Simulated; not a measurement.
## All-electron card of SbAs

```
As Sb
1.0
     4.93672    0.00000    0.00000
    -2.46836    4.27533    0.00000
     0.00000    0.00000    6.21996
As Sb
2 2
Direct
  0.33333 0.66667 0.97100
  0.66667 0.33333 0.47100
  0.33333 0.66667 0.40500
  0.66667 0.33333 0.90500
```

Atoms are numbered in the order listed.

Conventional cell: a = 4.937 Å, b = 4.937 Å, c = 6.220 Å, α = 90.00°, β = 90.00°, γ = 120.00°. As (atom 1) is surrounded by 4 Sb at 2.70 to 2.88 Å. Around Sb (atom 3) lie 4 As at 2.70 to 2.88 Å.

The cell was built from the wurtzite type and relaxed in the same program, and has space group P6_3mc; it needn't be a known or the stable phase.

Spin–orbit coupling is left out, though it moves levels of the heavy atoms by tenths of an eV or more.

Levels of theory: DFT, PBE, all-electron LAPW, scalar-relativistic; DFT, PBE, PAW with the program's default frozen-core files, scalar-relativistic.

For LAPW: a Γ-centred 9×9×5 k mesh, Fermi–Dirac smearing of 0.03 eV, basis error target 1 meV/atom, no spin polarisation. PAW takes a cutoff of 420 eV at this cell. The runs share mesh, smearing and spin set-up. Values come from LAPW unless marked.

```yaml
Volume_per_atom: 32.82 Å³
Pressure_at_this_cell: 0.03 GPa
```

Task: Predict this quantity. Löwdin charges (with 0.13 e of the cell spilling out of the atomic basis, so their sizes and signs hang on that basis).

Result: As1 -0.21, Sb3 0.27 e.

Task: Band gap: what does the calculation give?

Result: None at this level of theory (metallic, semimetallic, or a small gap that the functional closes).

Task: Give the computed value. Density of states at the Fermi level (0.2 eV bin).

Result: 1.13 states/eV per cell.

Task: Bader charges (from the PAW run): what does the calculation give?

Result: As1 -0.37, Sb3 +0.37 e.

Time and hardware: of two timed runs behind this (inputs of 4 atoms), the shorter took 67 s of wall time and the longer 2 min, on one thread (processor not recorded). Launch command: `dft run input.yaml --threads 1 --pin off --max-ram 3072MiB --backend cpu --events-out ev --progress --plain --runs-dir out`. The program was a development build.
